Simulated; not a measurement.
Fluorite BeBr2 (r2SCAN geometry), in the program:

Space group Fm-3m (No. 225). a = 6.477 Å, b = 6.477 Å, c = 6.477 Å, α = 90.00°, β = 90.00°, γ = 90.00°
```json
{"atom": "Be", "site": "4a", "symmetry": "m-3m", "x": "0.0000", "y": "0.0000", "z": "0.0000"}
{"atom": "Br", "site": "8c", "symmetry": "-43m", "x": "0.2500", "y": "0.7500", "z": "0.7500"}
```

G0W0@PBE with 372 empty bands, a screening cutoff of 180 eV and a 4×4×4 mesh (PAW, contour deformation) gives 1.238 eV over the mesh points, from a PBE gap of 0.234 eV; it sums over 380 bands with 339 plane waves in the screening and a wave cutoff of 420 eV. No extrapolation in bands, cutoff or mesh was made for G0W0. (Calculated; spin-unpolarised; the phase may be known or hypothetical.)

**Question.** Estimate the gap with starting point PBE0.

**Answer.** 1.893 eV (+0.655 eV), from a Kohn-Sham gap of 1.748 eV.

**Question.** Estimate the gap with starting point r2SCAN.

**Answer.** 1.463 eV (+0.225 eV), from a Kohn-Sham gap of 0.812 eV.

**Question.** Estimate the gap with starting point HSE06.

**Answer.** 1.668 eV (+0.430 eV), from a Kohn-Sham gap of 1.080 eV.

Spin-orbit coupling is left out.

The program warns that the k mesh is coarse for exact exchange in some of these runs, so their gaps aren't converged.

Timing: 4 timed runs behind this (inputs of 3 atoms) took 4.8 to 17 s of wall time each, on one NVIDIA H100 GPU, with 2 threads of AMD EPYC 7R13 (Zen 3). The hosts were shared, and the program was a development build.
